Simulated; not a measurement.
The calculation used an electronic-structure code, DFT PBE, scalar-relativistic, plane waves, PAW. All cells share a 420 eV cutoff and Γ-centred k meshes spaced at most about 0.3 Å⁻¹ (about 0.25 or finer for metals, 2π included). No spin polarisation.

All energies are static (0 K, no zero-point motion).

Two forms of Sb5Se were relaxed alike.

A.

Space group P-62m (No. 189). a = 5.947 Å, b = 5.947 Å, c = 5.212 Å, α = 90.00°, β = 90.00°, γ = 120.00°
```
atom  site  symmetry       x       y       z
  Sb    2d      -6..  0.3333  0.6667  0.5000
  Sb    3f       m2m  0.0000  0.7005  0.0000
  Se    1b      -62m  0.0000  0.0000  0.5000
```

B.

Space group P4/mmm (No. 123). a = 3.743 Å, b = 3.743 Å, c = 11.244 Å, α = 90.00°, β = 90.00°, γ = 90.00°
| atom | site | symmetry | x | y | z |
| --- | --- | --- | --- | --- | --- |
| Sb | 2h | 4mm | 0.5000 | 0.5000 | 0.3252 |
| Sb | 2g | 4mm | 0.0000 | 0.0000 | 0.1595 |
| Sb | 1b | 4/mmm | 0.0000 | 0.0000 | 0.5000 |
| Se | 1c | 4/mmm | 0.5000 | 0.5000 | 0.0000 |

Task: Which form is favoured at zero pressure, and by what margin per atom?

Result: B is lower, by 54 meV/atom. A has Sb and Se ordered on hcp sites, space group P-62m (No. 189), 26.6 Å³/atom and no gap on its mesh; B has Sb and Se ordered on bcc sites, space group P4/mmm (No. 123), 26.2 Å³/atom and no gap. Counting Sb atoms around Se (those within 1.25 times the shortest such distance or 1.15 times the sum of covalent radii; a plus sign parts nearer from farther groups; the shortest distance is added where it is long for a bond), A has Se 12 from 3.2 Å and B has Se 8+2 from 3.2 Å. Even the lower one lies +0.21 eV/atom against the reference forms of the elements (uncorrected), so neither is stable at this level. Both come from invented guesses. The lowest form computed isn't among them: it has space group P-6m2 (No. 187), 29.2 Å³/atom and lies 86 meV/atom below the best shown.

These runs have no spin–orbit coupling, which can matter for Sb. Cells relaxed within their symmetry can be saddle points. Some candidate types were left out of the draw beforehand, so a known form may be missing.
